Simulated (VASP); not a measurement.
Runs of VASP 6.6.1 on HPtBr3. The structure is cubic, space group Pm-3m (No. 221). Conventional cell: a = 4.684 Å, b = 4.684 Å, c = 4.684 Å, α = 90.00°, β = 90.00°, γ = 90.00°. Around H (site symmetry m-3m) lie 6 Br at 2.34 Å. Pt (site symmetry m-3m) has 12 Br at 3.31 Å as nearest neighbours. Br (site symmetry 4/mmm) is surrounded by 2 H at 2.34 Å. The cell was built by a generator and needn't be a form met in nature.

```csv
task,level,potentials or basis,cell,cutoff (eV),smearing,gap on the mesh (eV),pressure (GPa)
relaxation of the atoms,PBEsol,"VASP PAW PBE potentials, release 64 (H, Pt, Br)",atoms relaxed,520,gaussian 0.05 eV,none,-6.1
relaxation of cell and atoms,PBE,"VASP PAW PBE potentials, release 64 (H, Pt, Br)",relaxed,600,gaussian 0.05 eV,none,0.0
single point,PBE,"VASP PAW PBE potentials, release 64 (H, Pt, Br)",as given,520,fermi-dirac 0.05 eV,none,(a)
density of states,PBE+ULG,"VASP PAW PBE potentials, release 64 (H_h, Pt, Br)",as given,900,fermi-dirac 0.1 eV,none,-2.9
```

Alike in all rows: no spin polarisation; k mesh 6 × 6 × 6.

**Question.** Fill in the values left out.

**Answer.** (a) -2.2.

Caveats: the relaxation stopped at its first step, so nothing moved (some runs); the PAW data sets were made with another functional, which shifts forces and pressure a little (some runs); atom-pairwise D2, TS and ULG terms overbind metals (some runs); pairwise dispersion overbinds metals, which lowers pressure and volume (some runs).

A k mesh can miss the band edges, and the runs leave out spin-orbit coupling on Br, Pt.

A gap of «none» marks a metal or a gap under the smearing width.

Cost: 4 timed runs behind this (inputs of 5 atoms) needed 38 s to 2.7 min of wall time each, on one MPI rank of Intel Xeon Platinum 8488C (Sapphire Rapids). Among them: PBEsol relaxation, 38 s; PBE single point, 57 s; PBE cell relaxation, 2.7 min. Launch command of the longest: `mpirun -np 1 vasp_std > vasp.out`. The times give a sense of scale, and aren't a controlled comparison. The hosts were shared, so the times are rough.
